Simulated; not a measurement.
Method: DFT PBE, scalar-relativistic, plane waves, PAW. All cells share a 420 eV cutoff and Γ-centred k meshes spaced about 0.3 Å⁻¹ or finer (0.25 for metals, 2π included). No spin polarisation.

These are static total energies at zero pressure.

Two relaxed structures of ScB2P3:

1. Space group P3m1 (No. 156), trigonal, a = 3.220 Å, c = 9.819 Å. Around Sc lie 4 P at 2.65–2.70 Å and 6 Sc at 3.22 Å; B on its first site has 4 P at 1.97–1.98 Å; around B on its second site lie 4 P at 1.93–1.98 Å; P on its first site is surrounded by 4 B at 1.97–1.98 Å; P on its second site has 1 B at 1.93 Å and 3 Sc at 2.65 Å; 1 more site not described.

2. Space group P3m1 (No. 156), trigonal, a = 3.256 Å, c = 8.968 Å. Sc has 6 P at 2.60–2.70 Å, 1 B at 2.62 Å and 6 Sc at 3.26 Å; B on its first site has 4 P at 1.96–2.00 Å and 1 Sc at 2.62 Å; B on its second site has 4 P at 1.95–1.99 Å; around P on its first site lie 4 B at 1.96–1.99 Å; P on its second site has 1 B at 1.95 Å and 3 Sc at 2.60 Å; 1 more site not described.

Question: Which would you expect to be lower, and how large is the difference?

Answer: Cell 2 is lower, by 192 meV/atom. Cell 1 has space group P3m1 (No. 156), 14.7 Å³/atom and no gap on its mesh; cell 2 has space group P3m1 (No. 156), 13.7 Å³/atom and no gap. The shortest distance is 1.93 Å (B–P) in cell 1 and 1.95 Å (B–P) in cell 2. The denser one is the lower, and pressure would at first widen the difference. Both come from trial cells of a structure search.

Trial moments fell under 0.15 μB along the way in P3m1; another start might hold them. Cell 2 has imaginary phonons (to 54i cm⁻¹ on its k mesh, which matters in a metal), so it may be a saddle point. A kick in its own cell came back all the same. Other cells relaxed within their symmetry can be saddle points.

Wall times, where recorded: PBE single point (2 runs, 6 atoms), 6.6 to 7.4 s each on one thread; PBE cell relaxation (2 runs, 6 atoms), 30 to 40 s each on one thread; PBE phonon run, 5.1 min on 3 threads. They ran on Intel Xeon 6975P-C (Granite Rapids). Launch command of the longest: `dft run input.yaml --threads 3 --pin off --max-ram 7680MiB --backend cpu --events-out ev --progress --plain --runs-dir out`. This isn't a like-for-like benchmark. The hosts were shared, and the program was a development build.
